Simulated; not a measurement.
**Calculated coordination and ⁴¹K quadrupole coupling for K₃VS₄**

Cell: a structure deposited in the COD, ions relaxed with PBE at fixed cell.

Space group Pnma (No. 62); a = 9.1430, b = 10.5900, c = 9.1070 Å.

```csv
site,Wyckoff,site symmetry,x,y,z
K1,8d,1,0.0519,0.9545,0.2078
K9,4c,.m.,0.1398,0.2500,0.4132
V,4c,.m.,0.2170,0.2500,0.9856
S17,4c,.m.,0.9991,0.2500,0.0790
S21,4c,.m.,0.1989,0.2500,0.7497
S25,8d,1,0.3314,0.0820,0.0526
```

One atom of each set is listed.

Computed with an electronic-structure code: DFT, r2SCAN, plane waves and PAW, scalar-relativistic, 500 eV cutoff, Γ-centred 3×3×3 k-points, Fermi–Dirac smearing 0.02 eV.

Q(⁴¹K) = 73.40 mb.

Question: Order the K environments from the weakest to the strongest quadrupole coupling.
A. K1: 7 S at 3.17–3.42 Å; also 1 K at 3.73 Å
B. K9: 5 S at 3.11–3.35 Å; also 2 K at 3.73 Å, 2 S at 3.75 Å

Answer: A (2.33 MHz, η = 0.68), B (3.33 MHz, η = 0.59).

Like point charges on the first shell alone (each adding as 1/d³) would give the same order.

The run behind this (32 atoms in its input) needed 82 s (wall time) on 4 threads of Intel Xeon Platinum 8259CL (Skylake/Cascade Lake), with a peak memory of 5.5 GiB. The host was shared, so the time is rough. The program was a development build.
